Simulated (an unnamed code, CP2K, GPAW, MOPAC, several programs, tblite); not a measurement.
BeI₂ (CdI2 type) from semi-empirical methods to plane-wave DFT

BeI₂ in the CdI2 structure, relaxed with r2SCAN+rVV10 in the unnamed code, was computed with several methods. It is trigonal, P-3m1 (No. 164); a = 3.833 Å, c = 6.658 Å in the conventional setting, 28.24 Å³ an atom. Around Be lie 6 I at 2.68 Å; around I lie 3 Be at 2.68 Å. The cell comes from a prototype generator: it can be a known phase or a hypothetical one. Spin polarisation is off.

```
Be I
1.0
     3.83307    0.00000    0.00000
    -1.91654    3.31954    0.00000
     0.00000    0.00000    6.65761
Be I
1 2
Direct
  0.00000 0.00000 0.00000
  0.33333 0.66667 0.22758
  0.66667 0.33333 0.77242
```

Gaps and times are for a single point on this cell; volume and bulk modulus come from each method's own relaxation or energy curve at fixed shape, which is too stiff where a cell has free coordinates or axes. Times are rough, from shared hosts (Arm Neoverse V2), and each method has its own mesh and cell size. A double dagger marks a value from a curve with shape and coordinates held. A star marks a curve whose lowest point is an end point. PM6 (MOPAC), PM7 (MOPAC), GFN1-xTB (tblite), GFN2-xTB (tblite) treat a cluster of cells at its zone centre, which samples few k points: where these miss a band edge, the gap comes out too large for that reason alone. Gaps from k meshes are read at a limited set of points (mesh, symmetry points, PBE's band edges), so each method's own least gap may be somewhat smaller. xTB and the PM methods were fitted mostly to molecules, and can miss a solid's gap by electronvolts. Minimal bases can be far off for gaps. Curves at held shape can't give the bulk modulus of a layered or molecular crystal, so none is listed. GLLB-SC's gap includes the derivative discontinuity. d marks a direct gap, i an indirect one (no mark: not told apart), a dash a value that wasn't computed or didn't pass its checks.

| method | kind | gap (eV) | own volume (Å³/atom) | bulk modulus (GPa) | atoms computed | processor time |
| --- | --- | --- | --- | --- | --- | --- |
| light PBE (260 eV and a coarse mesh) | light plane-wave | 2.40 i | – | – | 3 | 1.2 s |
| GFN1-xTB (tblite) | tight binding | 4.17 | 29.92‡ | – | 54 | – |
| GFN2-xTB (tblite) | tight binding | 4.22 | 31.55*‡ | – | 54 | – |
| PM7 (MOPAC) | semi-empirical | 8.72 | 28.51‡ | – | 54 | – |
| PM6 (MOPAC) | semi-empirical | 6.82 | – | – | 54 | – |
| PBE/single zeta (GPAW) | small basis | 1.64 i | – | – | 3 | – |
| PBE/SZV (CP2K) | small basis | 1.57 i | – | – | 3 | – |
| PBE | semilocal | 2.41 i | – | – | 3 | 6.3 s |
| PBE/DZVP (CP2K) | small basis | 2.39 i | – | – | 3 | – |
| r2SCAN | semilocal | 2.81 i | – | – | 3 | 17 s |
| GLLB-SC (GPAW) | model potential | 3.93 | – | – | 3 | – |

Against r2SCAN (2.81 eV) and with closed or daggered gaps left aside, the nearest gap at the points sampled is that of PBE (-0.40 eV) and the farthest that of PM7 (MOPAC) (+5.91 eV). r2SCAN is only a yardstick of convenience: semilocal gaps usually lie below measured ones, which GLLB-SC and hybrids aim to mend.

Spin-orbit coupling is left out, which matters wherever the heavy atoms make up the band edges.
